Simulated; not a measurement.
**C started on a F site in rocksalt LiF, 64 atoms, charge −1**

All numbers come from an electronic-structure code (PAW, plane waves, no spin–orbit coupling) at the single k point (¼, ¼, ¼) without its symmetry partners. The atoms were relaxed with PBEsol in a fixed cell; other functionals are single points on those atoms unless said otherwise. The valence top and gap of the host come from its small cell on a dense mesh, with the band extrema sought between the mesh points, lined up by the mean potential, PBEsol gap 9.05 eV, HSE06 gap 11.54 eV. The charge correction uses an assumed dielectric constant of 9.0.

Cell: a = 8.015 Å, b = 8.015 Å, c = 8.015 Å, α = 90.00°, β = 90.00°, γ = 90.00°.

Nearest atoms after relaxation, from the placed atom (for vacancies from the middle of the vacant sites): Li at 2.02 Å, Li at 2.02 Å, Li at 2.03 Å, Li at 2.03 Å, Li at 2.03 Å, Li at 2.03 Å, F at 2.90 Å, F at 2.90 Å.

Chemical potentials μ are those of reference phases of the elements at zero temperature by the same functional (the usual solids, diamond for C, grey Sn, and the molecules H2, N2, O2, F2, Cl2, Br2 and S8).

| functional | E(defect) − E(host) − Σ nμ + q·E_VBM (eV) | monopole (eV) | alignment (eV) | formation energy at E_F = VBM (eV) | moment (μB) | wall time, shared host |
| --- | --- | --- | --- | --- | --- | --- |
| PBEsol | 17.11 | 0.28 | 0.17 | 17.56 | 2.0 | 5.5 s on NVIDIA GB200 (relaxation) |
| HSE06 | 18.67 | 0.28 | 0.17 | 19.12 | 2.0 | 13 s on NVIDIA GB200 |

(1) How does the monopole term follow by hand for this cubic cell?

HSE06 one-electron levels near the gap (the ten most localised at most), from the host's valence top, not corrected for the charge's images:

```
level (eV)  spin  filling  atoms sharing it  element of the atom with most weight
      5.25    up     1.00               2.2                                     C
      5.26    up     1.00               2.2                                     C
      6.25    up     1.00               2.5                                     C
      6.91  down     1.00               2.7                                     C
      9.48  down     0.00               3.1                                     C
      9.50  down     0.00               3.0                                     C
```

All elements are taken at their own reference at once; growth conditions shift these energies, within the limits that competing phases set.

One k point and a cell of this size can leave errors of several tenths of an eV in such numbers.

Results:

(1) q²·α·e²/(4πε₀)/(2εL) with the Madelung constant α = 2.837 and e²/4πε₀ = 14.40 eV·Å: 1 × 2.837 × 14.40 / (2 × 9.0 × 8.015) = 0.28 eV.
